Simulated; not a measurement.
**Ga₂SbP (ordering on wurtzite): the band gap by level of theory**

All numbers come from an electronic-structure code. Values at 0 K without nuclear motion; no magnetic order is allowed, and the phase may be a hypothetical one.

An ordered 8-atom cell of Ga₂SbP on the wurtzite lattice (Pmc2_1), relaxed with r2SCAN. The symmetry is Pmc2_1 (No. 26, orthorhombic); conventional cell a = 4.077 Å, b = 7.069 Å, c = 6.726 Å, 24.23 Å³ an atom. P has 4 Ga at 2.37–2.42 Å; Sb has 4 Ga at 2.61–2.64 Å; Ga has 2 P at 2.37–2.39 Å and 2 Sb at 2.61 Å; Ga has 2 P at 2.42 Å and 2 Sb at 2.64 Å.

```
P Sb Ga
1.0
     4.07668    0.00000    0.00000
     0.00000    7.06851    0.00000
     0.00000    0.00000    6.72556
P Sb Ga
2 2 4
Direct
  0.00000 0.65867 0.00054
  0.00000 0.34133 0.50054
  0.50000 0.17047 0.00112
  0.50000 0.82953 0.50112
  0.00000 0.64662 0.35531
  0.50000 0.18895 0.39303
  0.50000 0.81105 0.89303
  0.00000 0.35338 0.85531
```

Relaxed lattice by functional, symmetry kept:
```
functional  k mesh  a (Å)  b (Å)  c (Å)  volume (Å³/atom)
       PBE   6×4×4  4.126  7.150  6.793             25.05
    r2SCAN   6×4×4  4.077  7.069  6.726             24.23
```

Gaps on the r2SCAN cell, each the least over its mesh and the special points:
```csv
level,k mesh,gap (eV),kind,edges,least direct gap (eV),rough cost
PBE,6×4×4,0.19,direct,Γ,0.19,40 core-seconds
PBE+SOC,6×4×4,0.14,direct,Γ,0.14,2.6 core-minutes
r2SCAN,6×4×4,0.52,direct,Γ,0.52,40 core-seconds
HSE06,4×2×2,0.89,direct,Γ,0.89,3 core-minutes
PBE0,4×2×2,1.54,direct,Γ,1.54,3 core-minutes
```
PBE, PBE+SOC: smearing of 0.02 eV; the others have fixed occupations.
Wave cutoffs: 420 eV, 500 eV (r2SCAN).
Costs come from shared machines and give only the order; PBE's includes the band path. The runs had 4 threads of Intel(R) Xeon(R) 6975P-C (Granite Rapids) (shared host).

HSE06 gives a direct gap of 0.89 eV at Γ. Spin-orbit coupling changes the PBE gap by -0.045 eV, to 0.14 eV. With so small a gap spin-orbit coupling can invert the bands, which the size of the gap doesn't show: the edges may have crossed and parted again.

r2SCAN covers 48 % of the step from PBE to HSE06, while HSE06 needs about 5 times r2SCAN's rough cost (on a coarser mesh). Spin-orbit coupling moves the least or the direct gap by up to 0.05 eV, so it can be left out where a tenth of an eV counts. Among these functionals the gap stays direct.

Only the levels marked +SOC include spin-orbit coupling.
